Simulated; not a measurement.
A relaxation of cell and atoms of an ordered 8-atom cell of Al₄Sb₃P on the wurtzite lattice (Pm) with the program, at the level PBE. The start is a rough guess from atomic radii.

Input file:
```yaml
crystal:
  lattice:
    - [6.6060276626, 0.0, 0.0]
    - [0.0, 4.0453323102, 0.0]
    - [0.0, 0.0, 7.0067210948]
  atoms:
    - { symbol: P, position: [0.0, 0.0, 0.3333333333] }
    - { symbol: Sb, position: [0.0, 0.5, 0.8333333333] }
    - { symbol: Sb, position: [0.5, 0.5, 0.1666666667] }
    - { symbol: Sb, position: [0.5, 0.0, 0.6666666667] }
    - { symbol: Al, position: [0.375, 0.0, 0.3333333333] }
    - { symbol: Al, position: [0.375, 0.5, 0.8333333333] }
    - { symbol: Al, position: [0.875, 0.5, 0.1666666667] }
    - { symbol: Al, position: [0.875, 0.0, 0.6666666667] }
kpoints:
  mp_grid: { grid: [4, 6, 4] }
hamiltonian:
  xc: pbe
scf:
  occupations: { method: fermi_dirac, width: 0.02 }
relax:
  f_tol: 0.005
  cell: {}
output:
  write_density: true
  write_potential: true
  elf: true
  volumetric_format: npy
```

Run as `dft run input.yaml --threads 4 --pin off --max-ram 6451MiB --backend cpu --events-out ev --progress --plain --runs-dir out`. It took 66 s on 4 threads of Arm Neoverse V2 (shared host), load about 0.6 per core; peak host memory 0.66 GiB.

Question: Predict the output.

Answer: The log, with set-up remarks and timings taken out:
```
Functional definition: PBE
  parameter kappa = 0.804
  parameter beta = 0.06672455060314922
  exchange = pbe_x(kappa = kappa, mu = beta*pi^2/3)
  correlation = pbe_c(beta = beta)
Crystal: 8 atoms, lattice volume = 187.245 Å³
Basis set: ecut = 420 eV, 3629 PW (Γ)
Bands: 39, of which v1, the nominal top of the filled ones, is band 31 counted from 1 (30 counted from 0)
Symmetry: 2 space group operations
Space group: Pm (ITA 6)
k-points: 40 of 96 (time reversal used)
SCF 1 converged in 6 iterations: F = -22359.121141 eV  dr2 = 8.52e-8
relax step 1: F+E_penalty+E_count = -22359.12114080 eV  max|allowed force component| = 2.157e0 eV/Å  Δτ_max = 0.0000 Å  P = +14.303 GPa  Ω = 187.245 Å³
SCF 2 converged in 7 iterations: F = -22360.954578 eV  dr2 = 2.34e-7
relax step 2: F+E_penalty+E_count = -22360.95457751 eV  max|allowed force component| = 2.913e-1 eV/Å  Δτ_max = 0.1801 Å  P = +1.814 GPa  Ω = 213.655 Å³
SCF 3 converged in 6 iterations: F = -22360.993277 eV  dr2 = 1.69e-7
relax step 3: F+E_penalty+E_count = -22360.99327668 eV  max|allowed force component| = 2.146e-1 eV/Å  Δτ_max = 0.0934 Å  P = +0.323 GPa  Ω = 218.628 Å³
SCF 4 converged in 5 iterations: F = -22361.004554 eV  dr2 = 2.09e-7
relax step 4: F+E_penalty+E_count = -22361.00455387 eV  max|allowed force component| = 9.042e-2 eV/Å  Δτ_max = 0.0299 Å  P = -0.057 GPa  Ω = 220.202 Å³
SCF 5 converged in 5 iterations: F = -22361.009188 eV  dr2 = 7.38e-8
relax step 5: F+E_penalty+E_count = -22361.00918802 eV  max|allowed force component| = 2.348e-2 eV/Å  Δτ_max = 0.0217 Å  P = +0.033 GPa  Ω = 219.817 Å³
SCF 6 converged in 4 iterations: F = -22361.009249 eV  dr2 = 1.86e-8
relax step 6: F+E_penalty+E_count = -22361.00924871 eV  max|allowed force component| = 5.426e-3 eV/Å  Δτ_max = 0.0022 Å  P = +0.008 GPa  Ω = 219.933 Å³
SCF 7 converged in 5 iterations: F = -22361.009249 eV  dr2 = 2.40e-10
relax step 7: F+E_penalty+E_count = -22361.00924890 eV  max|allowed force component| = 8.038e-4 eV/Å  Δτ_max = 0.0007 Å  P = -0.000 GPa  Ω = 219.962 Å³
SCF 8 converged in 6 iterations: F = -22361.022040 eV  dr2 = 1.14e-11
relax step 8: F+E_penalty+E_count = -22361.02203980 eV  max|allowed force component| = 1.191e-3 eV/Å  Δτ_max = 0.0000 Å  P = +0.070 GPa  Ω = 219.962 Å³  (SCF on a basis re-selected at this cell)
SCF 9 converged in 4 iterations: F = -22361.022047 eV  dr2 = 1.37e-8
relax step 9: F+E_penalty+E_count = -22361.02204697 eV  max|allowed force component| = 7.647e-4 eV/Å  Δτ_max = 0.0005 Å  P = +0.002 GPa  Ω = 220.234 Å³
SCF 10 converged in 8 iterations: F = -22361.022105 eV  dr2 = 1.75e-11
relax step 10: F+E_penalty+E_count = -22361.02210485 eV  max|allowed force component| = 7.730e-4 eV/Å  Δτ_max = 0.0000 Å  P = +0.002 GPa  Ω = 220.234 Å³  (SCF on a basis re-selected at this cell)
Free energy (F): -22361.022105 eV
Fermi energy:    6.279744 eV
--- Stress (GPa, compression-positive) ---
        0.001575       0.000000       0.000335
        0.000000       0.002172       0.000000
        0.000337       0.000000       0.001027
  P = ⅓ Tr σ = 0.0016 GPa (0.016 kbar)
--- Relaxed structure (8 steps of the walk, 8 accepted, 2 SCFs on fresh bases) ---
  F+E_penalty+E_count = -22361.02210485 eV   max|allowed force component| = 7.730e-4 eV/Å
  cell:  # Å, volume = 220.2343 Å³
    - [7.003460, 0.000000, -0.002716]
    - [0.000000, 4.261164, 0.000000]
    - [-0.002880, 0.000000, 7.379793]
  atoms:
    - { symbol: P, position: [-0.003948, 0.000000, 0.330637] }
    - { symbol: Sb, position: [0.002225, 0.500000, 0.835215] }
    - { symbol: Sb, position: [0.498443, 0.500000, 0.176649] }
    - { symbol: Sb, position: [0.504849, 0.000000, 0.658077] }
    - { symbol: Al, position: [0.341454, 0.000000, 0.333483] }
    - { symbol: Al, position: [0.384048, 0.500000, 0.834832] }
    - { symbol: Al, position: [0.885459, 0.500000, 0.188263] }
    - { symbol: Al, position: [0.887471, 0.000000, 0.642843] }
```
Iteration counts and the last digits belong to this one run.

Planar averages along the third cell vector, from rho_z.tsv and v_z.tsv (valence density with its augmentation; electrostatic potential energy of an electron, of which only differences have a meaning):

| z (Å) | ρ (e/Å³) | v_es (eV) |
| --- | --- | --- |
| 0.00 | 0.096 | 8.15 |
| 0.30 | 0.104 | 7.60 |
| 0.44 | 0.118 | 6.72 |
| 0.74 | 0.196 | 4.43 |
| 0.89 | 0.288 | 3.50 |
| 1.18 | 0.538 | 2.37 |
| 1.33 | 0.588 | 1.98 |
| 1.62 | 0.445 | 1.02 |
| 1.92 | 0.294 | -0.18 |
| 2.07 | 0.257 | -0.29 |
| 2.36 | 0.204 | 0.62 |
| 2.51 | 0.182 | 1.26 |
| 2.80 | 0.153 | 3.06 |
| 3.10 | 0.130 | 5.63 |
| 3.25 | 0.118 | 6.79 |
| 3.54 | 0.103 | 7.85 |
| 3.69 | 0.103 | 7.73 |
| 3.99 | 0.122 | 6.16 |
| 4.13 | 0.146 | 5.04 |
| 4.43 | 0.281 | 3.41 |
| 4.72 | 0.530 | 2.57 |
| 4.87 | 0.585 | 2.27 |
| 5.17 | 0.447 | 1.59 |
| 5.31 | 0.357 | 1.21 |
| 5.61 | 0.320 | 1.11 |
| 5.90 | 0.478 | 1.88 |
| 6.05 | 0.563 | 2.22 |
| 6.35 | 0.490 | 2.83 |
| 6.49 | 0.360 | 3.26 |
| 6.79 | 0.172 | 4.80 |
| 6.94 | 0.133 | 5.93 |
| 7.23 | 0.101 | 7.81 |

In 8 steps the volume changed by +17.6 %; between the first SCF and the last, each on a basis chosen for its cell, the energy fell by 238 meV an atom. At the end: it is monoclinic, Pm (No. 6); conventional cell a = 7.003 Å, b = 4.261 Å, c = 7.380 Å, β = 90.0°, 27.53 Å³ an atom. Around P lie 4 Al at 2.42–2.50 Å; around Sb lie 4 Al at 2.67–2.73 Å; around Sb lie 4 Al at 2.65–2.71 Å; around Sb lie 4 Al at 2.64–2.68 Å; around Al lie 1 P at 2.42 Å and 3 Sb at 2.65–2.66 Å; around Al lie 4 Sb at 2.64–2.67 Å; around Al lie 2 P at 2.50 Å and 2 Sb at 2.71–2.73 Å; around Al lie 1 P at 2.43 Å and 3 Sb at 2.68 Å.

The cell comes from a prototype generator: it can be a known phase or a hypothetical one. Spin polarisation is off.
